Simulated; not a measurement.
# Polymorphs of TlGa3Si

These are results of an electronic-structure code, DFT PBE, scalar-relativistic, plane waves, PAW, not measurements. Settings: cutoff 420 eV, Γ-centred meshes spaced at most about 0.3 Å⁻¹, and about 0.25 Å⁻¹ or finer for metals (2π included), Gaussian smearing. No spin polarisation.

The zero of energy is the elements' standard structures at the same level; no fitted shifts are applied.

All energies are static (0 K, no zero-point motion). Only the structures computed here compete, so a lower one can exist. The k mesh leaves some 4 meV/atom of noise in the energy of each metallic cell. Spin–orbit coupling, which can matter for Tl, is left out.

Invented guesses were relaxed alike, and ends that match in structure were merged. ΔE counts from the first row. Coordination counts Ga or Tl atoms around Si (for each partner element, those within 1.25 times its shortest distance or 1.15 times the sum of covalent radii, where it is the nearest in units of that sum or under 1.3; a plus sign parts groups by distance over the sum of covalent radii). The ends were matched against large subsets of the Crystallography Open Database and the Materials Project, so a missing match doesn't prove that a structure is unreported.

| # | reached from | type and space group | atoms | Å³/atom | coordination | ΔE (meV/atom) | gap on mesh (eV) | in databases |
| --- | --- | --- | --- | --- | --- | --- | --- | --- |
| 1 | a cell proposed by chemical analogy | P4/nmm (No. 129) | 10 | 21.5 | Si 5 | 0 | 0.00 | no match |
| 2 | a cell proposed by chemical analogy | I4mm (No. 107) | 5 | 21.5 | Si 5 | 9 | 0.00 | no match |
| 3 | a cell proposed by chemical analogy | P4/nmm (No. 129) | 10 | 21.4 | Si 4 | 54 | 0.00 | no match |
| 4 | a cell proposed by chemical analogy | I-4m2 (No. 119) | 5 | 21.5 | Si 4+4 | 56 | 0.00 | no match |
| 5 | random cell | P4mm (No. 99) | 5 | 21.8 | Si 9 | 109 | 0.00 | no match |
| 6 | EuPPt3 type (P4/nmm) | P4/nmm (No. 129) | 10 | 21.5 | Si 9 | 116 | 0.00 | no match |

The lowest: Space group P4/nmm (No. 129), tetragonal, a = 4.522 Å, c = 10.503 Å. Tl has 12 Ga at 3.39–3.48 Å and 4 Si at 3.47 Å; Ga on a site of symmetry 4mm is surrounded by 1 Si at 2.48 Å, 4 Ga at 2.70 Å and 4 Tl at 3.39 Å; Ga on a site of symmetry -4m2 has 4 Si at 2.61 Å, 4 Ga at 3.20 Å and 4 Tl at 3.48 Å; around Ga on a second site of symmetry -4m2 lie 4 Ga at 2.70 Å, 4 Ga at 3.20 Å and 4 Tl at 3.45 Å; Si has 5 Ga at 2.48–2.61 Å and 4 Tl at 3.47 Å. Its energy over the elements is +0.07 eV/atom. A positive value: parting into the elements would lower its energy. An observed structure of this formula, if there is one, may be missing.

```yaml
crystal:
  lattice:
    - [4.52209, 0.00000, 0.00000]
    - [0.00000, 4.52209, 0.00000]
    - [0.00000, 0.00000, 10.50314]
  atoms:
    - { symbol: Tl, position: [0.00000, 0.50000, 0.74806] }
    - { symbol: Tl, position: [0.50000, 0.00000, 0.25194] }
    - { symbol: Ga, position: [0.00000, 0.50000, 0.35893] }
    - { symbol: Ga, position: [0.50000, 0.00000, 0.64107] }
    - { symbol: Ga, position: [0.50000, 0.50000, 0.00000] }
    - { symbol: Ga, position: [0.00000, 0.00000, 0.00000] }
    - { symbol: Ga, position: [0.50000, 0.50000, 0.50000] }
    - { symbol: Ga, position: [0.00000, 0.00000, 0.50000] }
    - { symbol: Si, position: [0.00000, 0.50000, 0.12322] }
    - { symbol: Si, position: [0.50000, 0.00000, 0.87678] }
```

The second: Space group I4mm (No. 107), tetragonal, a = 4.530 Å, c = 10.491 Å. Tl is surrounded by 12 Ga at 3.41–3.47 Å and 4 Si at 3.45 Å; Ga on a site of symmetry 4mm has 1 Si at 2.46 Å, 4 Ga at 2.69 Å and 4 Tl at 3.41 Å; Ga on a site of symmetry 2mm is surrounded by 2 Si at 2.63 Å, 2 Ga at 2.69 Å, 4 Ga at 3.20 Å and 4 Tl at 3.46–3.47 Å; Si is surrounded by 1 Ga at 2.46 Å, 4 Ga at 2.63 Å and 4 Tl at 3.45 Å. Counting Ga or Tl atoms around Si, the first and the second both have Si 5. Cells relaxed within their symmetry can be saddle points. Some types were kept out of the candidates beforehand, so the set may lack a known form.
